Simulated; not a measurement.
The calculation used an electronic-structure code, DFT PBE, scalar-relativistic, plane waves, PAW. All cells share a 420 eV cutoff and Γ-centred k meshes spaced at most about 0.3 Å⁻¹ (about 0.25 or finer for metals, 2π included). No spin polarisation.

Temperature and zero-point effects are left out.

Two forms of B3C were relaxed alike.

1.

```
CELL_PARAMETERS angstrom
2.84828 1.64446 4.38814
-2.84828 1.64446 4.38814
0.00000 -3.28891 4.38814
ATOMIC_POSITIONS crystal
B 0.31835 0.81566 0.81566
B 0.81566 0.81566 0.31835
B 0.18434 0.68165 0.18434
B 0.18434 0.18434 0.68165
B 0.68165 0.18434 0.18434
B 0.81566 0.31835 0.81566
B 0.00739 0.00739 0.32816
B 0.99261 0.99261 0.67184
B 0.00739 0.32816 0.00739
B 0.67184 0.99261 0.99261
B 0.99261 0.67184 0.99261
B 0.32816 0.00739 0.00739
C 0.45305 0.45305 0.45305
C 0.54695 0.54695 0.54695
C 0.64797 0.64797 0.64797
C 0.35203 0.35203 0.35203
```

2.

```
CELL_PARAMETERS angstrom
3.37432 0.00000 0.00000
-1.68716 2.92225 0.00000
0.00000 0.00000 5.26152
ATOMIC_POSITIONS crystal
B 0.33628 0.33628 0.25000
B 0.00000 0.33628 0.75000
B 0.66372 0.00000 0.25000
B 0.66372 0.66372 0.75000
B 0.00000 0.66372 0.25000
B 0.33628 0.00000 0.75000
C 0.00000 0.00000 0.00000
C 0.00000 0.00000 0.50000
```

Question: Which form is favoured at zero pressure, and by what margin per atom?

Answer: Cell 1 is lower, by 0.80 eV/atom. Cell 1 has space group R-3m (No. 166), 7.7 Å³/atom and no gap on its mesh; cell 2 has space group P6_3/mcm (No. 193), 6.5 Å³/atom and no gap. Counting B atoms around C (those within 1.25 times the shortest such distance or 1.15 times the sum of covalent radii; the shortest distance is added where it is long for a bond; a slash parts the counts of unlike sites), cell 1 has C 3/3 from 2.1 Å and cell 2 has C 6. Cell 1 holds B–B bonds in all directions (shortest 1.71 Å) and C–C units of three or more atoms (shortest 1.24 Å); cell 2 holds B–B nets (shortest 1.94 Å). The lower one is the more open, so pressure narrows the difference. Even the lower one lies +0.34 eV/atom against the reference forms of the elements (uncorrected), so neither is stable at this level. In cell 1, around B on its first site lie 1 C at 1.64 Å, 2 B at 1.71 Å, 1 B at 1.83 Å, 2 B at 1.94 Å and 1 C at 2.12 Å; B on its second site is surrounded by 4 B at 1.81–1.83 Å and 2 B at 1.94 Å; C on its first site is surrounded by 1 C at 1.24 Å, 1 C at 1.33 Å and 3 B at 2.12 Å; 1 more site not described. In cell 2, B is surrounded by 2 C at 1.74 Å and 6 B at 1.94–1.97 Å; C is surrounded by 6 B at 1.74 Å. Both come from invented guesses. The lowest form computed isn't among them: it has space group R-3m (No. 166), 8.4 Å³/atom and lies 37 meV/atom below the best shown.

Cells relaxed within their symmetry can be saddle points. Some structure types and database cells were kept out of the candidates from the start, so a known form may be missing.
